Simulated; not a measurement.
## Structure optimisation: iridium, A15

Method: DFT, LDA (PW92), plane waves (420 eV) with PAW, scalar-relativistic. (PAW data from PBE, frozen cores regenerated.)

k-point mesh 5×5×5, Fermi-Dirac smearing 0.1 eV, no spin polarisation. Cell and atoms relax.

Starting structure:

```
Ir
1.0
     4.83734    0.00000    0.00000
     0.00000    4.83734    0.00000
     0.00000    0.00000    4.83734
Ir
8
Direct
  0.00000 0.00000 0.00000
  0.50000 0.50000 0.50000
  0.25000 0.00000 0.50000
  0.75000 0.00000 0.50000
  0.50000 0.25000 0.00000
  0.50000 0.75000 0.00000
  0.00000 0.50000 0.25000
  0.00000 0.50000 0.75000
```

**Question.** The pressure at the start is 6.6 GPa. By how much does the volume change?

**Answer.** From 14.15 to 14.40 Å³ per atom, 1.8 %. The final cell has a = 4.866 Å.

**Question.** How much energy does the relaxation gain?

**Answer.** 5.1 meV per atom.

Path of the relaxation (the plane waves are chosen anew near the end, which can shift the energy a little):

```json
{"step": "0", "E − E(final) (meV/atom)": "5.10", "V (Å³/atom)": "14.149", "P (GPa)": "6.63", "max force (eV/Å)": "0.000"}
{"step": "1", "E − E(final) (meV/atom)": "0.09", "V (Å³/atom)": "14.416", "P (GPa)": "-0.41", "max force (eV/Å)": "0.000"}
{"step": "2", "E − E(final) (meV/atom)": "0.07", "V (Å³/atom)": "14.400", "P (GPa)": "0.00", "max force (eV/Å)": "0.000"}
{"step": "3", "E − E(final) (meV/atom)": "0.00", "V (Å³/atom)": "14.400", "P (GPa)": "-0.01", "max force (eV/Å)": "0.000"}
```

Time and hardware: the run behind this (8 atoms in its input) needed 19 s on 2 threads (processor not recorded). The program was a development build.
